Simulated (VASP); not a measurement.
# Black phosphorene monolayer: relaxation and electronic structure

Aim: model black phosphorene monolayer by a slab and find how far its highest filled level lies below the vacuum.

Calculated with VASP 6.6.1; PBE with D3(BJ); plane waves and PAW (P).

### 1. Set-up

The cell holds 4 atoms: 4 P. Cell: a = 4.620 Å, b = 3.300 Å, c = 20.240 Å, α = 90.0°, β = 90.0°, γ = 90.0°. Vacuum lies along c.

Structure file:

```cif
data_structure
_symmetry_space_group_name_H-M 'P 1'
_symmetry_Int_Tables_number 1
_cell_length_a 4.6200
_cell_length_b 3.3000
_cell_length_c 20.2400
_cell_angle_alpha 90.000
_cell_angle_beta 90.000
_cell_angle_gamma 90.000
_cell_volume 308.58
loop_
_atom_site_label
_atom_site_type_symbol
_atom_site_fract_x
_atom_site_fract_y
_atom_site_fract_z
_atom_site_occupancy
P1 P 0.09000 0.00000 0.44466 1
P2 P 0.41000 0.50000 0.44960 1
P3 P 0.91000 0.00000 0.55534 1
P4 P 0.59000 0.50000 0.55040 1
```

### 2. Surface relaxation

The sheet's cell relaxes in its plane with the atoms, while the vacuum is kept.

The input, INCAR:

```
SYSTEM = P
PREC = Normal
ENCUT = 400
EDIFF = 1E-05
NELM = 120
ISMEAR = -1
SIGMA = 0.05
LREAL = .FALSE.
ALGO = Fast
GGA = PE
IVDW = 12
NBANDS = 16
LORBIT = 11
LWAVE = .FALSE.
LCHARG = .FALSE.
KPAR = 2
IBRION = 2
NSW = 40
ISIF = 3
EDIFFG = -0.02
POTIM = 0.4
IDIPOL = 3
LDIPOL = .TRUE.
DIPOL = 0.5 0.5 0.5
LATTICE_CONSTRAINTS = .TRUE. .TRUE. .FALSE.
```

The input, POSCAR:

```
P
1.0
    4.6200000000      0.0000000000      0.0000000000
    0.0000000000      3.3000000000      0.0000000000
    0.0000000000      0.0000000000     20.2400000000
P
4
Direct
    0.0900000000      0.0000000000      0.4446640316
    0.4100000000      0.5000000000      0.4496047431
    0.9100000000      0.0000000000      0.5553359684
    0.5900000000      0.5000000000      0.5503952569
```

The input, KPOINTS:

```
Automatic mesh
0
Gamma
8 10 1
0 0 0
```

Potentials, in the order of the species: P (PBE family, release 64).

On the command line:

```bash
> mpirun -np 2 vasp_std
```

The program printed:

```text
[banner, memory and clock lines left out]
running    2 mpi-ranks, on    1 nodes
 distrk:  each k-point on    1 cores,    2 groups
 distr:  one band on    1 cores,    1 groups

 POSCAR found type information on POSCAR P
 POSCAR found :  1 types and       4 ions
 LDA part: xc-table for (Slater+PW92), standard interpolation
 POSCAR, INCAR and KPOINTS ok, starting setup
 FFT: planning ... GRIDC
 FFT: planning ... GRID_SOFT
 FFT: planning ... GRID
 WAVECAR not read
 entering main loop
       N       E                     dE             d eps       ncg     rms          rms(c)
DAV:   1     0.122157027346E+03    0.12216E+03   -0.57282E+03   960   0.720E+02
DAV:   2    -0.750166403921E+01   -0.12966E+03   -0.12364E+03  1408   0.150E+02
DAV:   3    -0.212849768373E+02   -0.13783E+02   -0.13732E+02  1296   0.582E+01
DAV:   4    -0.215594673457E+02   -0.27449E+00   -0.27405E+00  1392   0.104E+01
DAV:   5    -0.215679525463E+02   -0.84852E-02   -0.84839E-02  1448   0.166E+00    0.100E+01
RMM:   6    -0.214192225804E+02    0.14873E+00   -0.91192E-02   960   0.144E+00    0.599E+00
RMM:   7    -0.213531000756E+02    0.66123E-01   -0.19560E-01   960   0.217E+00    0.290E-01
RMM:   8    -0.213521874504E+02    0.91263E-03   -0.16821E-02   972   0.864E-01    0.152E-01
RMM:   9    -0.213521266131E+02    0.60837E-04   -0.37424E-03  1026   0.390E-01    0.108E-01
RMM:  10    -0.213522022527E+02   -0.75640E-04   -0.84868E-04  1059   0.169E-01    0.637E-02
RMM:  11    -0.213522500698E+02   -0.47817E-04   -0.25635E-04   970   0.878E-02    0.151E-02
RMM:  12    -0.213525012337E+02   -0.25116E-03   -0.15675E-04   914   0.598E-02    0.957E-03
RMM:  13    -0.213527498009E+02   -0.24857E-03   -0.82294E-05   840   0.419E-02    0.199E-02
RMM:  14    -0.213528781622E+02   -0.12836E-03   -0.29451E-05   755   0.250E-02    0.862E-03
RMM:  15    -0.213529268881E+02   -0.48726E-04   -0.10445E-05   681   0.150E-02    0.415E-03
RMM:  16    -0.213529494335E+02   -0.22545E-04   -0.25285E-06   630   0.891E-03    0.434E-03
RMM:  17    -0.213529661206E+02   -0.16687E-04   -0.19574E-06   549   0.642E-03    0.233E-03
RMM:  18    -0.213529719976E+02   -0.58770E-05   -0.39284E-07   417   0.455E-03
   1 F= -.22295645E+02 E0= -.22295619E+02  d E =-.222956E+02
 curvature:   0.00 expect dE= 0.000E+00 dE for cont linesearch  0.000E+00
 trial: gam= 0.00000 g(F)=  0.138E+00 g(S)=  0.225E-01 ort = 0.000E+00 (trialstep = 0.100E+01)
 search vector abs. value=  0.161E+00
 bond charge predicted
       N       E                     dE             d eps       ncg     rms          rms(c)
DAV:   1    -0.214319740189E+02   -0.79008E-01   -0.33729E+00  1056   0.991E+00    0.131E+00
RMM:   2    -0.214322966976E+02   -0.32268E-03   -0.16878E-01   960   0.274E+00    0.525E-01
RMM:   3    -0.214313886404E+02    0.90806E-03   -0.42031E-02   978   0.141E+00    0.211E-01
RMM:   4    -0.214317402281E+02   -0.35159E-03   -0.10570E-02  1041   0.711E-01    0.131E-01
RMM:   5    -0.214318391130E+02   -0.98885E-04   -0.15666E-03  1045   0.295E-01    0.416E-02
RMM:   6    -0.214318670664E+02   -0.27953E-04   -0.35783E-04  1034   0.130E-01    0.170E-02
RMM:   7    -0.214318739273E+02   -0.68610E-05   -0.99094E-05   929   0.576E-02
   2 F= -.22398307E+02 E0= -.22398283E+02  d E =-.102662E+00
[... from here on, the cycles between the ionic steps are left out ...]
   3 F= -.22405602E+02 E0= -.22405576E+02  d E =-.109957E+00
   4 F= -.22415907E+02 E0= -.22415904E+02  d E =-.103049E-01
   5 F= -.22417545E+02 E0= -.22417539E+02  d E =-.119424E-01
   6 F= -.22420742E+02 E0= -.22420737E+02  d E =-.319686E-02
   7 F= -.22422178E+02 E0= -.22422174E+02  d E =-.463329E-02
   8 F= -.22423951E+02 E0= -.22423945E+02  d E =-.177294E-02
   9 F= -.22425505E+02 E0= -.22425490E+02  d E =-.332642E-02
  10 F= -.22425611E+02 E0= -.22425599E+02  d E =-.343255E-02
  11 F= -.22425467E+02 E0= -.22425458E+02  d E =0.143342E-03
  12 F= -.22425857E+02 E0= -.22425846E+02  d E =-.246050E-03
 curvature:  -0.56 expect dE=-0.566E-04 dE for cont linesearch -0.410E-07
 trial: gam= 0.17294 g(F)=  0.115E-04 g(S)=  0.887E-04 ort = 0.759E-05 (trialstep = 0.166E+01)
 search vector abs. value=  0.127E-03
 bond charge predicted
       N       E                     dE             d eps       ncg     rms          rms(c)
DAV:   1    -0.214332076583E+02    0.17706E-02   -0.63911E-03  1112   0.427E-01    0.970E-02
RMM:   2    -0.214330687004E+02    0.13896E-03   -0.30095E-04   960   0.104E-01    0.554E-02
RMM:   3    -0.214330239455E+02    0.44755E-04   -0.24701E-04   960   0.834E-02    0.118E-02
RMM:   4    -0.214330258525E+02   -0.19071E-05   -0.27739E-05   709   0.395E-02
  13 F= -.22425871E+02 E0= -.22425860E+02  d E =-.146603E-04
 trial-energy change:   -0.000015  1 .order   -0.000023   -0.000168    0.000122
 step:   0.9620(harm=  0.9620)  dis= 0.00078  next Energy=   -22.425906 (dE=-0.488E-04)
 reached required accuracy - stopping structural energy minimisation
```

Wall time 80 s (2 MPI ranks of AMD EPYC 9R45, shared host); peak memory 0.43 GiB; 2.4 min of CPU time.

The logs omit lines about the potential files and the build; timing stands in the text.

From OUTCAR (step 2):

```text
ion  position               nearest neighbor table
   1  0.090  0.000  0.445-   2 2.22   2 2.22   3 2.39
   2  0.410  0.500  0.450-   4 2.20   1 2.22   1 2.22
   3  0.910  0.000  0.555-   4 2.22   4 2.22   1 2.39
   4  0.590  0.500  0.550-   2 2.20   3 2.22   3 2.22

  LATTYP: Found a simple orthorhombic cell.
 ALAT       =     3.3000000000
 B/A-ratio  =     1.4000000000
 C/A-ratio  =     6.1333333333

 Subroutine GETGRP returns: Found  4 space group operations
 (whereof  4 operations were pure point group operations)

The static configuration has the point symmetry C_2h.

 Found     30 irreducible k-points:

   k-points           NKPTS =     30   k-points in BZ     NKDIM =     30   number of bands    NBANDS=     16

   dimension x,y,z NGX =    24 NGY =   16 NGZ =  100
   dimension x,y,z NGXF=    48 NGYF=   32 NGZF=  200

   ENCUT  =  400.0 eV  29.40 Ry    5.42 a.u.   7.53  5.38 33.01*2*pi/ulx,y,z

   NELECT =      20.0000    total number of electrons

 k-points in reciprocal lattice and weights: Automatic mesh
   0.00000000  0.00000000  0.00000000       0.013
   0.12500000  0.00000000  0.00000000       0.025
   0.25000000  0.00000000  0.00000000       0.025
   0.37500000  0.00000000  0.00000000       0.025
   0.50000000  0.00000000  0.00000000       0.013
   0.00000000  0.10000000  0.00000000       0.025
   0.12500000  0.10000000  0.00000000       0.050
   0.25000000  0.10000000  0.00000000       0.050
   0.37500000  0.10000000  0.00000000       0.050
[...]
0.37500000  0.50000000  0.00000000       0.025
   0.50000000  0.50000000  0.00000000       0.013

 Edisp (eV)   -0.99087

 dipolmoment           0.000000      0.000000      0.000000 electrons x Angstroem

 average (electrostatic) potential at core
       1 -91.0890       2 -91.0893       3 -91.0890       4 -91.0893

 E-fermi :  -1.7030

 k-point     1 :       0.0000    0.0000    0.0000
  band No.  band energies     occupation
    ...
      6      -6.6300      2.00000
      7      -5.5513      2.00000
      8      -3.9664      2.00000
      9      -3.8508      2.00000
     10      -2.0893      1.99912
     11      -1.3484      0.00166
     12      -0.5108      0.00000
     13       0.6595      0.00000
     14       1.3791      0.00000
     15       2.2680      0.00000
    ...

 k-point     2 :       0.1250    0.0000    0.0000
  band No.  band energies     occupation
    ...
      6      -6.4158      2.00000
      7      -5.4852      2.00000
      8      -3.8976      2.00000
      9      -3.5194      2.00000
     10      -2.6808      2.00000
     11      -0.8303      0.00000
     12      -0.4431      0.00000
     13       0.4959      0.00000
     14       1.2683      0.00000
     15       2.4423      0.00000
    ...

 k-point     3 :       0.2500    0.0000    0.0000
  band No.  band energies     occupation
    ...
      6      -5.4657      2.00000
      7      -5.2944      2.00000
      8      -4.0490      2.00000
      9      -3.5562      2.00000
     10      -2.6812      2.00000
     11      -0.3120      0.00000
     12      -0.0152      0.00000
     13       0.0746      0.00000
     14       1.0975      0.00000
     15       2.7543      0.00000
    ...

 Edisp (eV)   -0.99285

  Total      -0.01535     0.05847     0.00285     0.00000     0.00000    -0.01354
  in kB      -0.08321     0.31693     0.01544     0.00000     0.00000    -0.07338
  external pressure =        0.08 kB  Pullay stress =        0.00 kB

  energy-cutoff  :      400.00
  volume of cell :      295.57
      direct lattice vectors                 reciprocal lattice vectors
     4.439386984  0.000000000  0.000000000     0.225256326  0.000000000  0.000000000
     0.000000000  3.289506463  0.000000000     0.000000000  0.303996971  0.000000000
     0.000000000  0.000000000 20.240000000     0.000000000  0.000000000  0.049407115

 POSITION                                       TOTAL-FORCE (eV/Angst)
 -----------------------------------------------------------------------------------
      0.36692      3.28951      9.06110         0.013645      0.000000     -0.008150
      1.85162      1.64475      9.06058        -0.008537     -0.000000      0.004122
      4.07246      3.28951     11.17890        -0.013645     -0.000000      0.008150
      2.58776      1.64475     11.17942         0.008537     -0.000000     -0.004122
 -----------------------------------------------------------------------------------
    total drift:                               -0.000000     -0.000000      0.000000

  FREE ENERGIE OF THE ION-ELECTRON SYSTEM (eV)
  ---------------------------------------------------
  free  energy   TOTEN  =       -22.4258714312 eV

  energy  without entropy=      -22.4258494299  energy(sigma->0) =      -22.42586043

 reached required accuracy - stopping structural energy minimisation

 vacuum level on the upper side and lower side of the slab         2.819         2.819

 total charge
# of ion       s       p       d       tot
------------------------------------------
    1        1.080   1.388   0.000   2.468
    2        1.080   1.387   0.000   2.468
    3        1.080   1.388   0.000   2.468
    4        1.080   1.387   0.000   2.468
--------------------------------------------------
tot          4.321   5.550   0.000   9.872

[... 3 further parts left out ...]
```

CONTCAR:

```
P
   1.00000000000000
     4.4393869837911257    0.0000000000000000    0.0000000000000000
     0.0000000000000000    3.2895064626426653    0.0000000000000000
     0.0000000000000000    0.0000000000000000   20.2399999999999984
  P
     4
Direct
     0.0826516466938797    1.0000000000000000    0.4476830113901295
     0.4170898279198010    0.5000000000000000    0.4476572422080762
     0.9173483533061203    1.0000000000000000    0.5523169886098703
     0.5829101720801990    0.5000000000000000    0.5523427577919238
```

The gap is read on the k-mesh alone, so it is an upper bound where the band edges lie off the mesh. The run keeps the 4 symmetry operations of its start, so it cannot find a distortion of lower symmetry.

Step by step:

| step | energy less that of the first step (eV) | largest force (eV/Å) | pressure (GPa) | volume (Å³) |
| --- | --- | --- | --- | --- |
| 1 | 0.0000 | 1.1178 | -0.55 | 308.58 |
| 2 | -0.1027 | 0.5295 | -0.06 | 302.18 |
| 3 | -0.1100 | 0.3968 | 0.12 | 300.06 |
| 4 | -0.1203 | 0.1677 | -0.18 | 302.76 |
| 5 | -0.1219 | 0.1249 | -0.11 | 302.04 |
| 6 | -0.1251 | 0.0611 | -0.05 | 301.05 |
| 7 | -0.1265 | 0.1261 | 0.04 | 299.73 |
| 8 | -0.1283 | 0.0946 | 0.02 | 298.60 |
| 9 | -0.1299 | 0.0661 | 0.01 | 295.40 |
| 10 | -0.1300 | 0.0579 | 0.02 | 296.02 |
| 11 | -0.1298 | 0.0628 | -0.07 | 296.25 |
| 12 | -0.1302 | 0.0089 | -0.03 | 296.12 |
| 13 | -0.1302 | 0.0159 | 0.01 | 295.57 |

| cell as run | before | after | change |
| --- | --- | --- | --- |
| a (Å) | 4.620 | 4.439 | -3.9 % |
| b (Å) | 3.300 | 3.290 | -0.3 % |

The atoms that moved most (Å, along periodic axes as changes of fractional coordinates times the final cell, across vacuum about the mean position):

| atom | dx | dy | dz | length |
| --- | --- | --- | --- | --- |
| P3 | 0.033 | 0.000 | -0.061 | 0.069 |
| P1 | -0.033 | 0.000 | 0.061 | 0.069 |
| P4 | -0.031 | 0.000 | 0.039 | 0.050 |
| P2 | 0.031 | 0.000 | -0.039 | 0.050 |

The relaxed structure:

```
P
1.0
     4.43939    0.00000    0.00000
     0.00000    3.28951    0.00000
     0.00000    0.00000   20.24000
P
4
Direct
  0.08265 0.00000 0.44768
  0.41709 0.50000 0.44766
  0.91735 0.00000 0.55232
  0.58291 0.50000 0.55234
```

Numbers from this step:

| Property | Result |
| --- | --- |
| electronic cycles | 86 |
| electrons | 20 |
| free energy (TOTEN) | -22.43 eV |
| Fermi energy | -1.703 eV |
| labelled metallic, from the levels on this mesh | no |
| dipole moment | 0, 0, 0 e·Å |
| gap on the k-mesh | 0.7409 eV |
| least direct gap on the k-mesh | 0.7409 eV |

The run ended after 13 ionic steps, 0.130 eV below its first step, once forces and stress met EDIFFG = -0.02.

Only the dipole across the slab is computed (IDIPOL = 3); zeros along the plane are no results.

(Continued in part 2 of 3.)

[Lines on the potential files, build, host, timing and source positions are cut from VASP's logs without a mark.]

[Logs are printed without paths, hosts, clocks, repeated set-up lines and the standing remarks that a program may print on its own settings, such as how far it seeks lower states.]

[Hosts, paths, dates, database ids (printed as entryN), source tags and the programs' standing remarks are cut or masked in the printed files.]

[In band tables of VASP the shares of atoms and orbitals are scaled to a sum of 1 inside the atoms' spheres.]

[Runs that stopped without an error message from VASP are left out.]
